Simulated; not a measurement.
The calculation used DFT PBE, scalar-relativistic, plane waves, PAW, and for the lanthanide a 4f-in-core norm-conserving potential. Settings: cutoff 770 eV, Γ-centred meshes spaced at most about 0.3 Å⁻¹, and about 0.25 Å⁻¹ or finer for metals (2π included), Gaussian smearing. No spin polarisation.

All energies are static (0 K, no zero-point motion).

Compare these two cells of ErBe, each relaxed at this level.

A.

```
Er Be
1.0
     3.36887    0.00000    0.00000
     0.00000    3.36887    0.00000
     0.00000    0.00000    3.36887
Er Be
1 1
Direct
  0.50000 0.50000 0.50000
  0.00000 0.00000 0.00000
```

B.

```
Er Be
1.0
     3.63216    0.00000    0.00000
    -1.81608    3.14554    0.00000
     0.00000    0.00000    7.50274
Er Be
2 2
Direct
  0.33333 0.66667 0.25000
  0.66667 0.33333 0.75000
  0.00000 0.00000 0.00000
  0.00000 0.00000 0.50000
```

Question: Which is lower in energy, and by how much?

Answer: A is lower, by 0.31 eV/atom. A has the caesium chloride type, space group Pm-3m (No. 221), 19.1 Å³/atom and no gap on its mesh; B has space group P6_3/mmc (No. 194), 21.4 Å³/atom and no gap. Counting all near atoms (those within 1.25 times the shortest distance at each site; a plus sign parts nearer from farther groups), A has Er 8+6, Be 8+6 and B has Er 6, Be 6. The denser one is the lower, and pressure would at first widen the difference. Even the lower one lies +0.09 eV/atom against the reference forms of the elements (uncorrected), so neither is stable at this level. In A, Er has 8 Be at 2.92 Å and 6 Er at 3.37 Å; Be has 8 Er at 2.92 Å and 6 Be at 3.37 Å. In B, around Er lie 6 Be at 2.81 Å and 6 Er at 3.63 Å; around Be lie 6 Er at 2.81 Å. Both come from invented guesses.

Cells relaxed within their symmetry can be saddle points.

The lanthanide is trivalent by construction, without f bands, f moments or other valences.
